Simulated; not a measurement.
An input:

```yaml
crystal:
  lattice:
    - [5.2504203444, 0.0, 0.0]
    - [0.0, 5.2504203444, 0.0]
    - [0.0, 0.0, 5.2504203444]
  atoms:
    - { symbol: Ti, position: [1.0, 0.0, 0.0] }
    - { symbol: Ti, position: [0.5, 0.5, 0.5] }
    - { symbol: Ti, position: [0.25, 1.0, 0.5] }
    - { symbol: Ti, position: [0.75, 1.0, 0.5] }
    - { symbol: Ti, position: [0.5, 0.25, 0.0] }
    - { symbol: Ti, position: [0.5, 0.75, 0.0] }
    - { symbol: Ti, position: [1.0, 0.5, 0.25] }
    - { symbol: Ti, position: [1.0, 0.5, 0.75] }
hamiltonian:
  xc: rpbe
  pseudopotentials:
    kind: paw
    paw:
      Ti: "pseudopotentials/Ti.paw"
basis:
  ecutwfc: 420
  fft_grid_basis: typed
kpoints:
  mp_grid: { grid: [7, 7, 7], shift: [0, 0, 0] }
magnetization:
  spin_polarized: false
scf:
  occupations: { method: fermi_dirac, width: 0.1 }
```

Terminal output

```
Engine: dft, aarch64-unknown-linux-gnu
Pseudopotentials: kind: paw
Pseudopotential: Ti, paw, valence charge 12, recommended cutoff 420 eV (normal) 
Functional definition: RPBE
  parameter kappa = 0.804
  parameter beta = 0.06672455060314922
  exchange = rpbe_x(kappa = kappa, mu = beta*pi^2/3)
  correlation = pbe_c(beta = beta)
Crystal: 8 atoms, lattice volume = 144.738 Å³
Basis set: ecut = 420 eV, 2801 PW (Γ)
Bands: 58, of which v1, the nominal top of the filled ones, is band 48 counted from 1 (47 counted from 0)
Symmetry: 48 space group operations
Space group: Pm-3n (ITA 223), of the structure as read, at distance tolerance 5.3e-5 Å
k-points: 20 of 343
Non-local potential: Ti, projectors of the file, l = 0: 3, l = 1: 2, l = 2: 3, l = 3: 1
PAW form: soft (Blöchl's): semilocal exchange-correlation on the pseudo side does not see the compensation charge
PAW frozen core: Ti, regenerated for the run's functional, and the local potential with it (the file was generated under x = pbe(κ = 0.804, μ = 0.2195149727645171), c = pbe(β = 0.06672455060314922))
PAW one-centre angular grid: Ti, 590 points (default); XC on 64 Gauss nodes
Initial density: superposition of atomic densities (neutral atoms: chi_scale 0, normalization atom), corrected by the library's trained network
Initial wavefunctions: pseudopotential atomic-orbital guess
Functional: x = rpbe, c = pbe(β = 0.06672455060314922)
SCF iter   1: F=—  HF=-20031.140399 eV  |F-HF|=—  |Δ(HF+E_count)|=         —  Δρ=1.56e-2  dr2=7.11e-1  ethr=1.77e-3  ⟨swp⟩=5.8  Hψ=4594  notcnv=0
SCF iter   2: F=—  HF=-20031.109666 eV  |F-HF|=—  |Δ(HF+E_count)|=   3.07e-2  Δρ=4.81e-3  dr2=6.96e-2  ethr=7.40e-4  ⟨swp⟩=2.6  Hψ=1423  notcnv=0  defer=1
SCF iter   3: F=—  HF=-20031.107824 eV  |F-HF|=—  |Δ(HF+E_count)|=   1.84e-3  Δρ=8.33e-4  dr2=5.00e-4  ethr=7.25e-5  ⟨swp⟩=2.0  Hψ=1363  notcnv=0
SCF iter   4: F=—  HF=-20031.108129 eV  |F-HF|=—  |Δ(HF+E_count)|=   3.05e-4  Δρ=2.98e-4  dr2=5.57e-5  ethr=5.21e-7  ⟨swp⟩=2.0  Hψ=1606  notcnv=0
SCF iter   5: F=—  HF=-20031.108183 eV  |F-HF|=—  |Δ(HF+E_count)|=   5.37e-5  Δρ=7.01e-5  dr2=5.17e-6  ethr=5.80e-8  ⟨swp⟩=2.0  Hψ=1511  notcnv=0
SCF iter   6: F=—  HF=-20031.108184 eV  |F-HF|=—  |Δ(HF+E_count)|=   1.51e-6  Δρ=2.01e-5  dr2=7.76e-7  ethr=5.39e-9  ⟨swp⟩=2.0  Hψ=1470  notcnv=0
SCF iter   7: F=-20031.108184 eV  HF=-20031.108184 eV  |F-HF|=4.54e-9  |Δ(HF+E_count)|=  9.31e-10  Δρ=3.30e-6  dr2=9.78e-9  ethr=1.04e-10  ⟨swp⟩=1.1  Hψ=2689  notcnv=0
SCF 1 converged in 7 iterations: F = -20031.108184 eV  dr2 = 9.78e-9
SCF converged after 7 iterations
Free energy (F): -20031.108184 eV
Harris-Foulkes:  -20031.108184 eV  (|F-HF|=4.54e-9)
Internal energy: -20030.391983 eV  (E = F + TS)
E sigma→0 (E₀):  -20030.750083 eV
Entropy (-TS):   -0.716201 eV (-89.525 meV/atom)
Fermi energy:    12.535266 eV
--- Per-component energies (eV) ---
  E_band       = -1311.101521
  E_kinetic    = 2176.823754
  E_local      = -6724.180027  (includes V_loc(G=0)·N_el)
  E_nonlocal   = 59.274110
  E_hartree    = 2757.172970
  E_xc         = -778.939000
  E_vxc        = -972.060209  (∫ρ·V_xc dr)
  E_paw        = -8415.483980  (= ΣΔE_a)
  E_vpaw       = -1365.305227  (= ΣTr[D̂ρ^β])
  E_aug_tail   = 0.000992  (compensation charges beyond the density's cutoff)
  E_ewald      = -9104.642643
  E_core_change = -0.418158  (= ΣΔE_core)
  E_smearing   = -0.716201  (= −TS)
  E_closure    = -0.000000  (closes the sum)
  Σ components = -20031.108184   (vs F -20031.108184, Δ=0.00e0)
```

Launched by

```sh
dft run input.yaml --threads 4 --pin off --max-ram 8192MiB --backend cpu --events-out ev --progress --plain --runs-dir out
```

On 4 threads of Arm Neoverse V1 (shared host) this took about 2.5 s of wall time and 9.2 s of CPU time, with 0.53 GiB at the peak.
